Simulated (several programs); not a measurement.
Many methods on one cell: AlInAs2 (ordering on zincblende)

AlInAs2 as one 4-atom ordering (R3m) on the zincblende lattice, relaxed with r2SCAN in the unnamed code, was computed with several methods. Space group R3m (No. 160), trigonal; conventional cell a = 4.165 Å, c = 20.425 Å, 25.57 Å³ an atom. Al is surrounded by 4 As at 2.45–2.52 Å; In is surrounded by 4 As at 2.60–2.64 Å; As is surrounded by 3 Al at 2.52 Å and 1 In at 2.64 Å; As is surrounded by 1 Al at 2.45 Å and 3 In at 2.60 Å. Note: simulated data, non-magnetic, for a generated structure that need not be the stable one.

```
Al In As
1.0
     2.08229    1.20221    6.80839
    -2.08229    1.20221    6.80839
     0.00000   -2.40442    6.80839
Al In As
1 1 2
Direct
  0.00025 0.00025 0.00025
  0.49934 0.49934 0.49934
  0.36988 0.36988 0.36988
  0.88053 0.88053 0.88053
```

Gaps and times are for a single point on this cell; volume and bulk modulus come from each method's own relaxation or energy curve at fixed shape, which is too stiff where a cell has free coordinates or axes. Times are rough, from shared hosts (Arm Neoverse V2), and each method has its own mesh and cell size. A double dagger marks a value from a curve with shape and coordinates held. PM6 (MOPAC), PM7 (MOPAC), GFN2-xTB (tblite) treat a cluster of cells at its zone centre, which samples few k points: where these miss a band edge, the gap comes out too large for that reason alone. Gaps from k meshes are read at a limited set of points (mesh, symmetry points, PBE's band edges), so each method's own least gap may be somewhat smaller. xTB and the PM methods were fitted mostly to molecules, and can miss a solid's gap by electronvolts. Minimal bases can be far off for gaps. Times of the plane-wave rungs are withheld (a dash), since they come from other jobs, hosts and meshes; the meshes of hybrids and Hartree-Fock don't converge their gaps to the digits shown. GLLB-SC's gap includes the derivative discontinuity. G0W0 is at finite bands, cutoff and mesh. d marks a direct gap, i an indirect one (no mark: not told apart), a dash a value that wasn't computed or didn't pass its checks.

```json
{"method": "light PBE (260 eV, its own mesh)", "kind": "light plane-wave", "gap (eV)": "0.52 d", "own volume (Å³/atom)": "–", "bulk modulus (GPa)": "–", "atoms computed": "4", "processor time": "2.3 s"}
{"method": "PBE/single zeta (GPAW)", "kind": "small basis", "gap (eV)": "0.42 d", "own volume (Å³/atom)": "–", "bulk modulus (GPa)": "–", "atoms computed": "4", "processor time": "–"}
{"method": "GFN2-xTB (tblite)", "kind": "tight binding", "gap (eV)": "1.89", "own volume (Å³/atom)": "26.88‡", "bulk modulus (GPa)": "46‡", "atoms computed": "cluster", "processor time": "–"}
{"method": "PBE", "kind": "semilocal", "gap (eV)": "0.55 d", "own volume (Å³/atom)": "26.36", "bulk modulus (GPa)": "58‡", "atoms computed": "4", "processor time": "–"}
{"method": "PBE/SZV (CP2K)", "kind": "small basis", "gap (eV)": "0.80 d", "own volume (Å³/atom)": "27.55‡", "bulk modulus (GPa)": "57‡", "atoms computed": "4", "processor time": "–"}
{"method": "PM6 (MOPAC)", "kind": "semi-empirical", "gap (eV)": "3.24", "own volume (Å³/atom)": "–", "bulk modulus (GPa)": "–", "atoms computed": "cluster", "processor time": "–"}
{"method": "PM7 (MOPAC)", "kind": "semi-empirical", "gap (eV)": "5.31", "own volume (Å³/atom)": "24.64‡", "bulk modulus (GPa)": "108‡", "atoms computed": "cluster", "processor time": "–"}
{"method": "PBE/DZVP (CP2K)", "kind": "small basis", "gap (eV)": "0.55 d", "own volume (Å³/atom)": "26.66‡", "bulk modulus (GPa)": "56‡", "atoms computed": "4", "processor time": "–"}
{"method": "r2SCAN", "kind": "semilocal", "gap (eV)": "1.06 d", "own volume (Å³/atom)": "25.57", "bulk modulus (GPa)": "67‡", "atoms computed": "4", "processor time": "–"}
{"method": "GLLB-SC (GPAW)", "kind": "model potential", "gap (eV)": "1.30", "own volume (Å³/atom)": "–", "bulk modulus (GPa)": "–", "atoms computed": "4", "processor time": "–"}
{"method": "G0W0@PBE (140 eV screening cutoff)", "kind": "many-body", "gap (eV)": "1.19", "own volume (Å³/atom)": "–", "bulk modulus (GPa)": "–", "atoms computed": "4", "processor time": "–"}
```

Against r2SCAN (1.06 eV) the nearest gap at the points sampled is that of G0W0@PBE (140 eV screening cutoff) (+0.12 eV) and the farthest that of PM7 (MOPAC) (+4.24 eV). r2SCAN is only a yardstick of convenience: semilocal gaps usually lie below measured ones, which GLLB-SC and hybrids aim to mend.

Volumes against r2SCAN's: PBE +3.1 %.

Runs without a result: GFN1-xTB (tblite) (single point).

No spin-orbit coupling is included; it can move band edges with weight on the heavy atoms by tenths of an eV.
